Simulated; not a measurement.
An input:

```yaml
crystal:
  lattice:
    - [5.1016792247, 0.0, 0.0]
    - [-2.5508396123, 4.4181838106, 0.0]
    - [0.0, 0.0, 3.1715692193]
  atoms:
    - { symbol: Hf, position: [0.0, 0.0, 0.0] }
    - { symbol: Hf, position: [0.3333333333, 0.6666666667, 0.5] }
    - { symbol: Hf, position: [0.6666666667, 0.3333333333, 0.5] }
hamiltonian:
  xc: r2scan
  pseudopotentials:
    kind: paw
    paw:
      Hf: "pseudopotentials/Hf.paw"
basis:
  ecutwfc: 500
  fft_grid_basis: typed
kpoints:
  mp_grid: { grid: [8, 8, 11], shift: [0, 0, 0] }
magnetization:
  spin_polarized: false
scf:
  occupations: { method: fermi_dirac, width: 0.1 }
  lower_state_search: "off"
output:
  stress: true
```

and its output:

```
Engine: dft, x86_64-unknown-linux-gnu
Pseudopotentials: kind: paw
Pseudopotential: Hf, paw, valence charge 26, recommended cutoff 500 eV (meta_gga) 
Functional definition: r2SCAN
  parameter k0 = 0.174
  parameter k1 = 0.065
  parameter a1 = 4.9479
  exchange = r2scan_x(k0 = k0, k1 = k1, a1 = a1)
  correlation = r2scan_c
Crystal: 3 atoms, lattice volume = 71.488 Å³
Basis set: ecut = 500 eV, 1799 PW (Γ), exchange–correlation on 160×160×96 points (64 copies of the dense FFT grid, shifted against one another)
Bands: 47, of which v1, the nominal top of the filled ones, is band 39 counted from 1 (38 counted from 0)
Symmetry: 24 space group operations
Space group: P6/mmm (ITA 191), of the structure as read, at distance tolerance 4.2e-5 Å
k-points: 60 of 704
Non-local potential: Hf, projectors of the file, l = 0: 3, l = 1: 2, l = 2: 2, l = 3: 3
PAW form: soft (Blöchl's): semilocal exchange-correlation on the pseudo side does not see the compensation charge
PAW frozen core: Hf, regenerated for the run's functional (the file was generated under x = pbe(κ = 0.804, μ = 0.2195149727645171), c = pbe(β = 0.06672455060314922))
PAW one-centre angular grid: Hf, 974 points (default); XC on 160 Gauss nodes
Initial density: superposition of atomic densities (neutral atoms: chi_scale 0, normalization atom), corrected by the library's trained network
Initial wavefunctions: pseudopotential atomic-orbital guess
Functional: x = r2scan, c = r2scan; τ floored in thin density (d = 2e-4 eV/Å³)
SCF iter   1: F=-47198.816039 eV  HF=-47199.008788 eV  |F-HF|=1.93e-1  |Δ(HF+E_count)|=         —  Δρ=1.16e-2  dr2=1.76e-1  dr2_τ=6.44e-2  ethr=1.77e-3  ⟨swp⟩=3.8  Hψ=8389  notcnv=0
SCF iter   2: F=-47198.978777 eV  HF=-47198.988276 eV  |F-HF|=9.50e-3  |Δ(HF+E_count)|=   2.05e-2  Δρ=4.81e-3  dr2=1.92e-2  dr2_τ=5.35e-3  ethr=2.25e-4  ⟨swp⟩=2.0  Hψ=5675  notcnv=0
SCF iter   3: F=-47198.987189 eV  HF=-47198.989046 eV  |F-HF|=1.86e-3  |Δ(HF+E_count)|=   7.71e-4  Δρ=3.56e-3  dr2=1.05e-2  dr2_τ=4.67e-4  ethr=2.46e-5  ⟨swp⟩=2.0  Hψ=3900  notcnv=0
SCF iter   4: F=-47198.989832 eV  HF=-47198.990409 eV  |F-HF|=5.77e-4  |Δ(HF+E_count)|=   1.36e-3  Δρ=1.93e-3  dr2=2.60e-3  dr2_τ=1.54e-4  ethr=1.34e-5  ⟨swp⟩=2.5  Hψ=4731  notcnv=0
SCF iter   5: F=-47198.989978 eV  HF=-47198.990684 eV  |F-HF|=7.06e-4  |Δ(HF+E_count)|=   2.75e-4  Δρ=7.35e-4  dr2=6.17e-4  dr2_τ=5.64e-5  ethr=3.33e-6  ⟨swp⟩=2.4  Hψ=5092  notcnv=0
SCF iter   6: F=-47198.990500 eV  HF=-47198.990503 eV  |F-HF|=2.99e-6  |Δ(HF+E_count)|=   1.80e-4  Δρ=1.66e-4  dr2=1.93e-5  dr2_τ=7.57e-7  ethr=7.91e-7  ⟨swp⟩=2.0  Hψ=5423  notcnv=0
SCF iter   7: F=-47198.990514 eV  HF=-47198.990517 eV  |F-HF|=2.69e-6  |Δ(HF+E_count)|=   1.35e-5  Δρ=5.58e-5  dr2=3.70e-6  dr2_τ=3.82e-7  ethr=2.48e-8  ⟨swp⟩=2.0  Hψ=5175  notcnv=0
SCF iter   8: F=-47198.990516 eV  HF=-47198.990516 eV  |F-HF|=9.85e-8  |Δ(HF+E_count)|=   6.78e-7  Δρ=1.56e-5  dr2=2.76e-7  dr2_τ=2.01e-8  ethr=4.74e-9  ⟨swp⟩=2.0  Hψ=4053  notcnv=0
SCF iter   9: F=-47198.990516 eV  HF=-47198.990516 eV  |F-HF|=3.37e-8  |Δ(HF+E_count)|=   4.17e-8  Δρ=5.49e-6  dr2=4.74e-8  dr2_τ=2.14e-9  ethr=1.28e-10  ⟨swp⟩=4.1  Hψ=10133  notcnv=0
SCF 1 converged in 9 iterations: F = -47198.990516 eV  dr2 = 4.74e-8
SCF converged after 9 iterations
Free energy (F): -47198.990516 eV
Harris-Foulkes:  -47198.990516 eV  (|F-HF|=3.37e-8)
Internal energy: -47198.908912 eV  (E = F + TS)
E sigma→0 (E₀):  -47198.949714 eV
Entropy (-TS):   -0.081604 eV (-27.201 meV/atom)
Fermi energy:    18.310043 eV
--- Per-component energies (eV) ---
  E_band       = -58.827924
  E_kinetic    = 1265.519585
  E_local      = -15766.186952  (includes V_loc(G=0)·N_el)
  E_nonlocal   = -3747.459755
  E_hartree    = 7377.382859
  E_xc         = -847.048140
  E_vxc        = -875.449939  (∫ρ·V_xc dr)
  E_paw        = -20854.330797  (= ΣΔE_a)
  E_vpaw       = 4266.838354  (= ΣTr[D̂ρ^β])
  E_aug_tail   = -0.000003  (compensation charges beyond the density's cutoff)
  E_vtau       = 43.150021  (kinetic-family band-sum trace: ∫τ·v_τ [+ j·A + Jᵃ·Aᵃ] dr)
  E_ewald      = -14627.750275
  E_core_change = 0.964566  (= ΣΔE_core)
  E_smearing   = -0.081604  (= −TS)
  E_closure    = -0.000000  (closes the sum)
  Σ components = -47198.990516   (vs F -47198.990516, Δ=0.00e0)
--- Stress (GPa, compression-positive) ---
       -7.346380      -0.000000       0.000000
       -0.000000      -7.346380       0.000000
        0.000000       0.000000      -7.553576
  P = ⅓ Tr σ = -7.4154 GPa (-74.154 kbar)
```

Launched by

```sh
dft run input.yaml --threads 1 --pin off --max-ram 3584MiB --backend cpu --events-out ev --progress --plain --runs-dir out
```

On 1 thread of Intel(R) Xeon(R) Platinum 8259CL CPU @ 2.50GHz (Skylake/Cascade Lake) (shared host) this took about 32 s of wall time and 32 s of CPU time.
